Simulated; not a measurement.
**All-electron card of HfSi**

```xyz
2
Lattice="0.0000 3.0289 3.0289 3.0289 0.0000 3.0289 3.0289 3.0289 0.0000" Properties=species:S:1:pos:R:3 pbc="T T T"
Hf    0.0000    0.0000    0.0000
Si    1.5144    1.5144    1.5144
```

Atom numbers follow the list: Hf1, Si2.

The cell was built from the zincblende type and relaxed in the same program, and has space group F-43m; it needn't be a known or the stable phase.

No spin–orbit coupling, which matters for the heavy atoms here.

Methods: DFT, PBE, all-electron LAPW, scalar-relativistic; DFT, PBE, PAW with the program's default frozen-core files, scalar-relativistic.

For LAPW: a Γ-centred 12×12×12 k mesh, Fermi–Dirac smearing of 0.05 eV, basis error target 0.25 meV/atom, no spin polarisation. PAW takes a cutoff of 420 eV at this cell. The runs share mesh, smearing and spin set-up. Values come from LAPW unless marked.

```
Band gap                                                                                                               : 0.10 eV, direct at X (-0.5, -0.5, 0) (so small a gap may close at points that the mesh and path miss)
Löwdin charges (with 0.06 e of the cell spilling out of the atomic basis, so their sizes and signs hang on that basis) : Hf1 0.79, Si2 -0.73 e
Bader charges (from the PAW run)                                                                                       : Hf1 +1.48, Si2 -1.48 e
Volume per atom                                                                                                        : 187.5 bohr³
Pressure at this cell                                                                                                  : -0.03 GPa
```

Timing: of two timed runs behind this (inputs of 2 atoms), the shorter took 25 s of wall time and the longer 51 s, on one thread (processor not recorded). The program was a development build.
